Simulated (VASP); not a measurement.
Wanted: the native input for a VASP 6.6.1 run.

```
Task                   : single point
Functional             : PBE
Potentials or basis    : VASP PAW PBE potentials, release 64 (Ta_pv, O)
Cutoff                 : 520 eV
k mesh                 : 7 × 7 × 7
Occupations            : gaussian, width 0.05 eV
Spin                   : collinear spin, ferromagnetic start
Starting moments       : [0.5, 0.0, 0.0] μB
Hubbard terms          : Ta d U = 5 eV
Further INCAR settings : ALGO = Fast; EDIFF = 1e-06; NBANDS = 22
```

The structure of TaO2 lies in POSCAR:

```
TaO2
1.0
    1.5280424400      0.8822157100      4.6198478000
   -1.5280424400      0.8822157100      4.6198478000
    0.0000000000     -1.7644314300      4.6198478000
Ta O
1 2
Direct
    0.0000000000      0.0000000000      0.0000000000
    0.2520000000      0.2520000000      0.2520000000
    0.7480000000      0.7480000000      0.7480000000
```

The cell was built by a generator and needn't be a form met in nature.

One way to write it, as run:

INCAR

```
PREC = Accurate
ENCUT = 520
EDIFF = 1E-6
ISMEAR = 0
SIGMA = 0.05
LREAL = F
LASPH = T
NELM = 100
ALGO = Fast
ISIF = 2
LWAVE = F
LCHARG = F
ISPIN = 2
MAGMOM = 0.5 0 0
LORBIT = 11
LMAXMIX = 4
LDAU = T
LDAUTYPE = 2
LDAUL = 2 -1
LDAUU = 5 0
LDAUJ = 0 0
LDAUPRINT = 1
GGA = PE
NBANDS = 22
```

KPOINTS

```
Automatic mesh
0
Gamma
  7 7 7
```

Potentials or basis: VASP PAW PBE potentials, release 64 (Ta_pv, O).

Run with:

```console
$ cat potpaw_PBE.64/Ta_pv/POTCAR potpaw_PBE.64/O/POTCAR > POTCAR
$ mpirun -np 1 vasp_std > vasp.out
```

It gave:

```
Pressure                                              : 9.8 GPa
Largest force                                         : 0.293 eV/Å
Band gap on the k mesh                                : none (metal or under the smearing width)
Net moment                                            : 0.93 μB per cell
Site moments                                          : Ta +0.66; O +0.03 μB
Valence electrons inside the program's atomic spheres : Ta 8.64; O 5.05
```

Wall time 96 s on 1 thread of Intel(R) Xeon(R) 6975P-C (Granite Rapids), on a shared host, peak memory 0.31 GiB.
